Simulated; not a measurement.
MgF2 built on the fluorite prototype, relaxed with r2SCAN in a plane-wave code. The symmetry is Fm-3m (No. 225, cubic); conventional cell a = 4.923 Å, 9.94 Å³ an atom. Around Mg lie 8 F at 2.13 Å; around F lie 4 Mg at 2.13 Å.

The axes x, y and z are those of this cell:
```
CELL_PARAMETERS angstrom
0.00000 2.46134 2.46134
2.46134 0.00000 2.46134
2.46134 2.46134 0.00000
ATOMIC_POSITIONS crystal
Mg 0.00000 0.00000 0.00000
F 0.25000 0.25000 0.25000
F 0.75000 0.75000 0.75000
```

Unstrained: With PBE the valence top lies at X and the conduction bottom at Γ, 6.496 eV higher; the smallest vertical gap, at Γ, is 7.168 eV. The r2SCAN gap is indirect, 7.339 eV (X to Γ), below the direct gap of 8.028 eV at Γ. With HSE06 the valence top lies at X and the conduction bottom at Γ, 8.705 eV higher; the smallest vertical gap, at Γ, is 9.412 eV. Meshes: PBE 10×10×10, r2SCAN 10×10×10, HSE06 6×6×6. Strains are changes of length per length. After each strain the atoms were relaxed again with r2SCAN within the symmetry that the strain leaves, so tilts or polar shifts that break it weren't tested; points keep the names that they have in the unstrained zone. Values at 0 K without nuclear motion; spin polarisation is off, and the phase may be a hypothetical one.

(1) Estimate what epitaxial +4.52 % in the xy plane, free normal strain -0.68 % does to the gap.

(2) Estimate what biaxial +1.13 % in x and y, z held does to the gap.

(3) Apply uniaxial +2.54 % along x, other directions held. How far does the gap move, against the unstrained cell?

(4) Order the strained cells by their HSE06 gap, smallest first.
A. biaxial +1.13 % in x and y, z held
B. epitaxial +4.52 % in the xy plane
C. uniaxial +2.54 % along x, other directions held

Answers

(1) PBE: the gap goes from 6.496 to 5.648 eV (-0.848 eV); the edges go from X → Γ to (0.495, -1/2, -0.005) → Γ. r2SCAN: the gap goes from 7.339 to 6.482 eV (-0.857 eV). HSE06: the gap goes from 8.705 to 7.823 eV (-0.882 eV); the edges go from X → Γ to (0.495, -1/2, -0.005) → Γ. The r2SCAN energy rises by 36.9 meV an atom.

(2) PBE: the gap goes from 6.496 to 6.282 eV (-0.214 eV). r2SCAN: the gap goes from 7.339 to 7.124 eV (-0.215 eV). HSE06: the gap goes from 8.705 to 8.482 eV (-0.223 eV). The r2SCAN energy rises by 2.5 meV an atom.

(3) PBE: the gap goes from 6.496 to 6.246 eV (-0.250 eV). r2SCAN: the gap goes from 7.339 to 7.087 eV (-0.252 eV). HSE06: the gap goes from 8.705 to 8.444 eV (-0.261 eV). The r2SCAN energy rises by 5.7 meV an atom.

(4) B (7.82 eV), C (8.44 eV), A (8.48 eV).

Where an edge lies off the special points, it is a point of the mesh or the k point where a search put PBE's edge or least direct gap, reused for the other functionals, whose own edges may lie a little apart.

Coordinates of k points refer to the reciprocal vectors of the primitive cell of the runs.

The meshes of the hybrids are coarse, so their gaps aren't converged to the digits shown.

Wall times with 3 atoms in the input: PBE single point (4 runs), 0.58 to 1 s each; r2SCAN single point (4 runs), 1.3 to 2.2 s each; HSE06 single point (4 runs), 12 to 15 s each. They ran on 4 threads of Arm Neoverse V1. Launch command of the longest: `dft run input.yaml --threads 4 --pin off --max-ram 3686MiB --backend cpu --events-out ev --progress --plain --runs-dir out`. This isn't a like-for-like benchmark. The hosts were shared with other jobs. The program was a development build.
